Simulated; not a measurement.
Ga₂SbAs (ordering on wurtzite): the band gap by level of theory

All numbers come from an electronic-structure code. Note: simulated data, non-magnetic, for a generated structure that need not be the stable one.

An ordered 8-atom cell of Ga₂SbAs on the wurtzite lattice (P3m1), relaxed with r2SCAN. It is trigonal, P3m1 (No. 156); conventional cell a = 4.168 Å, c = 13.729 Å, 25.81 Å³ an atom. As is surrounded by 4 Ga at 2.48–2.52 Å; Sb is surrounded by 4 Ga at 2.60–2.64 Å; As is surrounded by 4 Ga at 2.46–2.53 Å; Sb is surrounded by 4 Ga at 2.60–2.67 Å; Ga is surrounded by 4 As at 2.48–2.53 Å; Ga is surrounded by 4 Sb at 2.60–2.64 Å; Ga is surrounded by 1 As at 2.46 Å and 3 Sb at 2.60 Å; Ga is surrounded by 3 As at 2.52 Å and 1 Sb at 2.67 Å.

```cif
data_structure
_symmetry_space_group_name_H-M 'P3m1'
_symmetry_Int_Tables_number 156
_cell_length_a 4.1675
_cell_length_b 4.1675
_cell_length_c 13.7294
_cell_angle_alpha 90.000
_cell_angle_beta 90.000
_cell_angle_gamma 120.000
_cell_volume 206.51
loop_
_atom_site_label
_atom_site_type_symbol
_atom_site_symmetry_multiplicity
_atom_site_Wyckoff_symbol
_atom_site_fract_x
_atom_site_fract_y
_atom_site_fract_z
_atom_site_occupancy
As1 As 1 c 0.66667 0.33333 0.99307 1
Sb1 Sb 1 c 0.66667 0.33333 0.50589 1
As2 As 1 b 0.33333 0.66667 0.75668 1
Sb2 Sb 1 b 0.33333 0.66667 0.24253 1
Ga1 Ga 1 c 0.66667 0.33333 0.81265 1
Ga2 Ga 1 c 0.66667 0.33333 0.31343 1
Ga3 Ga 1 b 0.33333 0.66667 0.57753 1
Ga4 Ga 1 b 0.33333 0.66667 0.04822 1
```

Relaxed lattice by functional, symmetry kept:

| functional | k mesh | a (Å) | c (Å) | volume (Å³/atom) |
| --- | --- | --- | --- | --- |
| PBE | 6×6×2 | 4.227 | 13.885 | 26.85 |
| r2SCAN | 6×6×2 | 4.168 | 13.729 | 25.81 |

Band edges at fixed r2SCAN geometry:

| level | k mesh | gap (eV) | kind | edges | least direct gap (eV) | rough cost |
| --- | --- | --- | --- | --- | --- | --- |
| PBE | 12×12×2 | none (overlap 0.06) | – | – | – | 2 core-minutes |
| PBE+SOC | 12×12×2 | none (overlap 0.04) | – | – | – | 12 core-minutes |
| r2SCAN | 12×12×2 | none (overlap 0.05) | – | – | – | 2.4 core-minutes |
| HSE06 | 6×6×2 | 0.11 | direct | Γ | 0.11 | 23 core-minutes |

All runs use a smearing of 0.02 eV.
Wave cutoffs: 420 eV, 500 eV (r2SCAN).
Points off the special ones are mesh points or PBE's searched band edges, reused at the other levels.
Costs come from shared machines and give only the order; PBE's includes the band path. The runs had 4 threads of Arm Neoverse V1 (shared host).

The HSE06 gap is direct at Γ: 0.11 eV. PBE+SOC gives no gap: the lowest nominally empty band dips 0.04 eV below the top of the last filled one (its bottom at Γ, the top at A–L (0.10 of the way from A)), so the cell is a metal or semimetal at this level.

The levels disagree on the kind of gap: direct with HSE06; no gap with PBE, PBE+SOC, r2SCAN.

Only the levels marked +SOC include spin-orbit coupling.

The meshes of the hybrids are coarse, so their gaps aren't converged to the digits shown.
